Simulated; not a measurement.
A relaxation of cell and atoms of Sn₂GeAs₄ on the sites of Cu2HgI4 (No. 111) with the program, at the level PBEsol. It starts from a guessed cell.

```yaml
crystal:
  lattice:
    - [5.54042909, 0.0, 0.0]
    - [0.0, 5.54042909, 0.0]
    - [0.0, 0.0, 5.77294165]
  atoms:
    - { symbol: Sn, position: [0.0, 0.5, 0.5] }
    - { symbol: Sn, position: [0.5, 0.0, 0.5] }
    - { symbol: Ge, position: [0.0, 0.0, 0.0] }
    - { symbol: As, position: [0.26678502, 0.26678502, 0.26686433] }
    - { symbol: As, position: [0.73321498, 0.73321498, 0.26686433] }
    - { symbol: As, position: [0.26678502, 0.73321498, 0.73313567] }
    - { symbol: As, position: [0.73321498, 0.26678502, 0.73313567] }
kpoints:
  mp_grid: { grid: [4, 4, 4] }
hamiltonian:
  xc: pbesol
scf:
  occupations: { method: fermi_dirac, width: 0.03 }
relax:
  f_tol: 0.01
  cell: {}
  max_steps: 120
```

The trajectory has 7 recorded frames, each with fractional positions and then forces in eV/Å along x, y and z. Some frames, the last among them, repeat a geometry solved again on a basis re-selected at its cell; pressure is positive in compression.

Step 1: energy 0.0 meV/atom from step 1, largest force component 4.422 eV/Å, pressure +13.50 GPa; a = 5.540 Å, b = 5.540 Å, c = 5.773 Å, α = 90.00°, β = 90.00°, γ = 90.00°
```
Sn 0.0000 0.5000 0.5000     0.000   0.000   0.000
Sn 0.5000 0.0000 0.5000     0.000   0.000   0.000
Ge 0.0000 0.0000 0.0000     0.000   0.000   0.000
As 0.2668 0.2668 0.2669     0.597   0.597  -4.422
As 0.7332 0.7332 0.2669    -0.597  -0.597  -4.422
As 0.2668 0.7332 0.7331     0.597  -0.597   4.422
As 0.7332 0.2668 0.7331    -0.597   0.597   4.422
```

Step 2: energy -401.4 meV/atom from step 1, largest force component 1.792 eV/Å, pressure +3.01 GPa; a = 5.626 Å, b = 5.626 Å, c = 5.846 Å, α = 90.00°, β = 90.00°, γ = 90.00°
```
Sn 0.0000 0.5000 0.5000     0.000   0.000   0.000
Sn 0.5000 0.0000 0.5000     0.000   0.000   0.000
Ge 0.0000 0.0000 0.0000     0.000   0.000   0.000
As 0.2733 0.2733 0.2343     0.239   0.239  -1.792
As 0.7267 0.7267 0.2343    -0.239  -0.239  -1.792
As 0.2733 0.7267 0.7657     0.239  -0.239   1.792
As 0.7267 0.2733 0.7657    -0.239   0.239   1.792
```

Question: Estimate where the relaxation ends.

Answer:
Step 3: energy -497.1 meV/atom from step 1, largest force component 0.345 eV/Å, pressure +1.21 GPa; a = 5.525 Å, b = 5.525 Å, c = 5.774 Å, α = 90.00°, β = 90.00°, γ = 90.00°
```
Sn 0.0000 0.5000 0.5000     0.000   0.000   0.000
Sn 0.5000 0.0000 0.5000     0.000   0.000   0.000
Ge 0.0000 0.0000 0.0000     0.000   0.000   0.000
As 0.2850 0.2850 0.2045    -0.069  -0.069  -0.345
As 0.7150 0.7150 0.2045     0.069   0.069  -0.345
As 0.2850 0.7150 0.7955    -0.069   0.069   0.345
As 0.7150 0.2850 0.7955     0.069  -0.069   0.345
```

Step 4: energy -509.4 meV/atom from step 1, largest force component 0.090 eV/Å, pressure +0.32 GPa; a = 5.623 Å, b = 5.623 Å, c = 5.669 Å, α = 90.00°, β = 90.00°, γ = 90.00°
```
Sn 0.0000 0.5000 0.5000     0.000   0.000   0.000
Sn 0.5000 0.0000 0.5000     0.000   0.000   0.000
Ge 0.0000 0.0000 0.0000     0.000   0.000   0.000
As 0.2801 0.2801 0.1985     0.004   0.004  -0.090
As 0.7199 0.7199 0.1985    -0.004  -0.004  -0.090
As 0.2801 0.7199 0.8015     0.004  -0.004   0.090
As 0.7199 0.2801 0.8015    -0.004   0.004   0.090
```

Step 5: energy -512.2 meV/atom from step 1, largest force component 0.007 eV/Å, pressure +0.05 GPa; a = 5.692 Å, b = 5.692 Å, c = 5.558 Å, α = 90.00°, β = 90.00°, γ = 90.00°
```
Sn 0.0000 0.5000 0.5000     0.000   0.000   0.000
Sn 0.5000 0.0000 0.5000     0.000   0.000   0.000
Ge 0.0000 0.0000 0.0000     0.000   0.000   0.000
As 0.2783 0.2783 0.1948    -0.005  -0.005  -0.007
As 0.7217 0.7217 0.1948     0.005   0.005  -0.007
As 0.2783 0.7217 0.8052    -0.005   0.005   0.007
As 0.7217 0.2783 0.8052     0.005  -0.005   0.007
```

Step 6: energy -512.4 meV/atom from step 1, largest force component 0.001 eV/Å, pressure +0.01 GPa; a = 5.711 Å, b = 5.711 Å, c = 5.531 Å, α = 90.00°, β = 90.00°, γ = 90.00°
```
Sn 0.0000 0.5000 0.5000     0.000   0.000   0.000
Sn 0.5000 0.0000 0.5000     0.000   0.000   0.000
Ge 0.0000 0.0000 0.0000     0.000   0.000   0.000
As 0.2776 0.2776 0.1942     0.001   0.001   0.000
As 0.7224 0.7224 0.1942    -0.001  -0.001   0.000
As 0.2776 0.7224 0.8058     0.001  -0.001   0.000
As 0.7224 0.2776 0.8058    -0.001   0.001   0.000
```

Step 7: energy -512.5 meV/atom from step 1, largest force component 0.001 eV/Å, pressure 0.00 GPa; a = 5.711 Å, b = 5.711 Å, c = 5.531 Å, α = 90.00°, β = 90.00°, γ = 90.00°
```
Sn 0.0000 0.5000 0.5000     0.000   0.000   0.000
Sn 0.5000 0.0000 0.5000     0.000   0.000   0.000
Ge 0.0000 0.0000 0.0000     0.000   0.000   0.000
As 0.2776 0.2776 0.1942     0.001   0.001   0.000
As 0.7224 0.7224 0.1942    -0.001  -0.001   0.000
As 0.2776 0.7224 0.8058     0.001  -0.001   0.000
As 0.7224 0.2776 0.8058    -0.001   0.001   0.000
```

In 6 steps the volume changed by +1.8 %; between the first SCF and the last, each on a basis chosen for its cell, the energy fell by 512 meV an atom. At the end: space group P-42m (No. 111), tetragonal; conventional cell a = 5.711 Å, c = 5.531 Å, 25.77 Å³ an atom. Sn is surrounded by 4 As at 2.64 Å; Ge is surrounded by 4 As at 2.49 Å; As is surrounded by 1 Ge at 2.49 Å and 2 Sn at 2.64 Å.

Command: `dft run input.yaml --threads 4 --pin off --max-ram 4608MiB --backend cpu --events-out ev --progress --plain --runs-dir out`. Wall time 36 s on 4 threads of Arm Neoverse V1, on a shared host, load about 1.0 per core; peak host memory 0.61 GiB.

Simulation only: spin-unpolarised, and no claim that this is the phase found in nature.
